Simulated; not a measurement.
## NaBiF6: settings compared

The command:

```bash
dft run input.yaml --threads 1 --pin off --max-ram 2560MiB --backend cpu --events-out ev --progress --plain --runs-dir out
```

Input:

```yaml
crystal:
  lattice:
    - [5.295954, 0.0, 0.0]
    - [-2.647977, 4.586433, 0.0]
    - [0.0, -3.057619, 4.766798]
  atoms:
    - { symbol: Na, position: [0.5, 0.0, 0.5] }
    - { symbol: Bi, position: [0.0, 0.0, 0.0] }
    - { symbol: F, position: [0.399, 0.214, 0.24] }
    - { symbol: F, position: [0.026, 0.425, 0.24] }
    - { symbol: F, position: [0.815, 0.841, 0.24] }
    - { symbol: F, position: [0.601, 0.786, 0.76] }
    - { symbol: F, position: [0.974, 0.575, 0.76] }
    - { symbol: F, position: [0.185, 0.159, 0.76] }
  symmetry: { tolerance: 0.0003 }
kpoints:
  mp_grid: { grid: [5, 5, 5], shift: [0, 0, 0] }
magnetization:
  spin_polarized: false
scf:
  occupations: { method: fermi_dirac }
hamiltonian:
  pseudopotentials: { kind: paw }
  xc: pbe
basis:
  ecutwfc: 420
output:
  forces: true
  stress: true
  eigenvalues: true
relax:
  max_steps: 40
  cell: {}
```

Origin of the cell: a known structure type with other elements, at an estimated volume, so it need not be a known compound.

The smearing width isn't typed, so it takes its default of 0.1 eV.

Output of this run (shortened):

```
SCF iter   1: F=—  HF=-18732.889579 eV  Δρ=1.11e-3  dr2=4.42e-4  defer=9
SCF iter   2: F=—  HF=-18732.891184 eV  Δρ=5.61e-4  dr2=1.20e-4  defer=10
SCF iter   3: F=—  HF=-18732.891694 eV  Δρ=1.25e-4  dr2=1.08e-5  defer=10
SCF iter   4: F=—  HF=-18732.891689 eV  Δρ=5.92e-5  dr2=2.91e-6  defer=10
SCF iter   5: F=—  HF=-18732.891689 eV  Δρ=2.00e-5  dr2=4.09e-7  defer=10
SCF iter   6: F=-18732.891689 eV  HF=-18732.891689 eV  Δρ=4.42e-6  dr2=1.98e-8
relax step   1: F+E_penalty+E_count = -18732.891689 eV  Δ(F+E_penalty+E_count) = +0.000e0 eV  max|allowed force component| = 1.839e0 eV/Å  Δτ_max = 0.0000 Å  P = +13.330 GPa  Ω = 115.783 Å³ […]
relax step   2: F+E_penalty+E_count = -18733.608939 eV  Δ(F+E_penalty+E_count) = -7.172e-1 eV  max|allowed force component| = 2.082e-1 eV/Å  Δτ_max = 0.1303 Å  P = -0.274 GPa  Ω = 128.679 Å³ […]
relax step   3: F+E_penalty+E_count = -18733.664882 eV  Δ(F+E_penalty+E_count) = -5.594e-2 eV  max|allowed force component| = 1.196e-1 eV/Å  Δτ_max = 0.0720 Å  P = -1.236 GPa  Ω = 129.454 Å³ […]
relax step   4: F+E_penalty+E_count = -18733.696703 eV  Δ(F+E_penalty+E_count) = -3.182e-2 eV  max|allowed force component| = 1.522e-1 eV/Å  Δτ_max = 0.0747 Å  P = -0.590 GPa  Ω = 127.605 Å³ […]
relax step   5: F+E_penalty+E_count = -18733.697788 eV  Δ(F+E_penalty+E_count) = -1.085e-3 eV  max|allowed force component| = 3.737e-2 eV/Å  Δτ_max = 0.0193 Å  P = -0.328 GPa  Ω = 129.056 Å³ […]
[… 11 lines left out …]
relax step  17: F+E_penalty+E_count = -18733.863089 eV  Δ(F+E_penalty+E_count) = +4.396e-3 eV  max|allowed force component| = 5.344e-3 eV/Å  Δτ_max = 0.0220 Å  P = -0.016 GPa  Ω = 148.650 Å³ […]
relax step  18: F+E_penalty+E_count = -18733.861740 eV  Δ(F+E_penalty+E_count) = +1.348e-3 eV  max|allowed force component| = 1.074e-3 eV/Å  Δτ_max = 0.0068 Å  P = -0.011 GPa  Ω = 149.040 Å³ […]
relax step  19: F+E_penalty+E_count = -18733.869646 eV  Δ(F+E_penalty+E_count) = -7.905e-3 eV  max|allowed force component| = 8.876e-4 eV/Å  Δτ_max = 0.0000 Å  P = +0.017 GPa  Ω = 149.040 Å³  stress off target by 5.67e-2 GPa […]
relax step  20: F+E_penalty+E_count = -18733.866821 eV  Δ(F+E_penalty+E_count) = +2.825e-3 eV  max|allowed force component| = 7.087e-3 eV/Å  Δτ_max = 0.0165 Å  P = -0.001 GPa  Ω = 150.011 Å³ […]
relax step  21: F+E_penalty+E_count = -18733.870059 eV  Δ(F+E_penalty+E_count) = -3.238e-3 eV  max|allowed force component| = 7.293e-3 eV/Å  Δτ_max = 0.0000 Å  P = +0.011 GPa  Ω = 150.011 Å³  stress off target by 1.32e-2 GPa […]
SCF 21 converged in 5 iterations: F = -18733.870059 eV  dr2 = 4.72e-11
basis re-selected at this cell: Δ(F+E_penalty+E_count) = -3.238e-3 eV, ΔP = +0.012 GPa vs the last step (what re-selecting the basis moved, of the pressure what is left beyond the Pulay corre […]
SCF converged after 5 iterations
Free energy (F): -18733.870059 eV
Harris-Foulkes:  -18733.870059 eV  (|F-HF|=7.75e-10)
Internal energy: -18733.870058 eV  (E = F + TS)
E sigma→0 (E₀):  -18733.870058 eV
Entropy (-TS):   -0.000001 eV (-0.000 meV/atom)
Fermi energy:    -0.118936 eV
--- Per-component energies (eV) ---
  E_band       = -808.073100
  E_kinetic    = 1654.194785
  E_local      = -8009.791440  (includes V_loc(G=0)·N_el)
  E_nonlocal   = 1128.638951
  E_hartree    = 2976.041693
  E_xc         = -660.550804
  E_vxc        = -797.561525  (∫ρ·V_xc dr)
  E_paw        = -12139.153057  (= ΣΔE_a)
  E_vpaw       = -735.649556  (= ΣTr[D̂ρ^β])
  E_aug_tail   = 0.012452  (compensation charges beyond the density's cutoff)
  E_ewald      = -3683.262638
  E_smearing   = -0.000001  (= −TS)
  Σ components = -18733.870059   (vs F -18733.870059, Δ=0.00e0)
--- Forces (eV/Å), atoms counted from 1 ---
  atom   1  Na     0.000000    -0.000000     0.000000
  atom   2  Bi    -0.000000    -0.000000     0.000000
  atom   3  F     -0.005897     0.001720     0.007293
  atom   4  F      0.001459    -0.005967     0.007293
  atom   5  F      0.004438     0.004247     0.007293
  atom   6  F      0.005897    -0.001720    -0.007293
  atom   7  F     -0.001459     0.005967    -0.007293
  atom   8  F     -0.004438    -0.004247    -0.007293
  max |Σ_I F_I| component: 3.47e-18 eV/Å
--- Stress (GPa, compression-positive) ---
        0.013241      -0.000000       0.000000
        0.000000       0.013241      -0.000000
       -0.000000      -0.000000       0.005951
  P = ⅓ Tr σ = 0.0108 GPa (0.108 kbar)
--- Relaxed structure (16 steps of the walk, 16 accepted, 5 SCFs on fresh bases) ---
  F+E_penalty+E_count = -18733.870059 eV   max|allowed force component| = 7.293e-3 eV/Å   (the final SCF, on the basis selected at the relaxed cell)
  cell:  # Å, volume = 150.0110 Å³
    - [5.825661, 1.996e-18, 0.0]
    - [-2.912830, 5.045170, -1.587e-6]
    - [-1.152e-18, -3.363445, 5.103900]
  atoms:
    - { symbol: Na, position: [0.5, 0.0, 0.5] }
    - { symbol: Bi, position: [-1.032e-18, -8.573e-19, 1.677e-19] }
    - { symbol: F, position: [0.329531, 0.097790, 0.229689] }
    - { symbol: F, position: [0.131898, 0.461429, 0.229689] }
    - { symbol: F, position: [0.768260, 0.900158, 0.229689] }
    - { symbol: F, position: [0.670469, 0.902210, 0.770311] }
    - { symbol: F, position: [0.868102, 0.538571, 0.770311] }
    - { symbol: F, position: [0.231740, 0.099842, 0.770311] }
```

The same input was run again with these changes:

1. `scf.occupations.method` fermi_dirac → tetrahedron_uncorrected; `scf.mixing.preconditioner` default → local_kerker
2. `scf.occupations.width` default → 0.3
3. `magnetization` { spin_polarized: false } → { spin_polarized: true } (starts: small); `scf.occupations.method` fermi_dirac → methfessel_paxton; `scf.occupations.width` default → 0.3; typed moments: Na1 0.2, Bi2 0.2, F3 0.2, F4 0.2, F5 0.2, F6 0.2, F7 0.2, F8 0.2
4. `total_charge` default → -6; `scf.max_iter` default → 80

```json
{"run": "base", "end": "converged", "SCF iterations": "132", "volume (Å³/atom)": "18.75", "max force component (eV/Å)": "0.007", "gap on mesh (eV)": "2.97", "moment (μB)": "–", "ΔE(σ→0) (meV/atom)": "0"}
{"run": "1", "end": "converged", "SCF iterations": "130", "volume (Å³/atom)": "18.73", "max force component (eV/Å)": "0.002", "gap on mesh (eV)": "2.98", "moment (μB)": "–", "ΔE(σ→0) (meV/atom)": "0.01"}
{"run": "2", "end": "converged", "SCF iterations": "144", "volume (Å³/atom)": "18.83", "max force component (eV/Å)": "0.001", "gap on mesh (eV)": "2.96", "moment (μB)": "–", "ΔE(σ→0) (meV/atom)": "2.70"}
{"run": "3", "end": "converged", "SCF iterations": "161", "volume (Å³/atom)": "18.81", "max force component (eV/Å)": "0.006", "gap on mesh (eV)": "2.97", "moment (μB)": "0.00", "ΔE(σ→0) (meV/atom)": "-0.03"}
{"run": "4", "end": "converged", "SCF iterations": "237", "volume (Å³/atom)": "17.40", "max force component (eV/Å)": "0.002", "gap on mesh (eV)": "–", "moment (μB)": "–", "ΔE(σ→0) (meV/atom)": "–"}
```

Energies are compared only where functional, datasets, charge and starting cell are the same.

Not properties of the system: run 4 (a charge that the system can't hold).

Caveats of the base run: no spin-orbit coupling, though heavy elements are present; the relaxation held the start's symmetry, so the end may be a saddle point.

Run 1: forces and stress under tetrahedra may miss the slope of the energy.
Run 2: wide smearing.
Run 3: a starting moment was lost; wide smearing.
Run 4: charged cell with a uniform background, whose pressure depends on convention; no dispersion correction, so spacings can come out too large where layers or molecules are weakly bound; the k mesh is coarse if the cell is a metal.

Time of the base run: 88 s of wall time on 1 CPU thread(s) of a shared host, from the program's own first density.
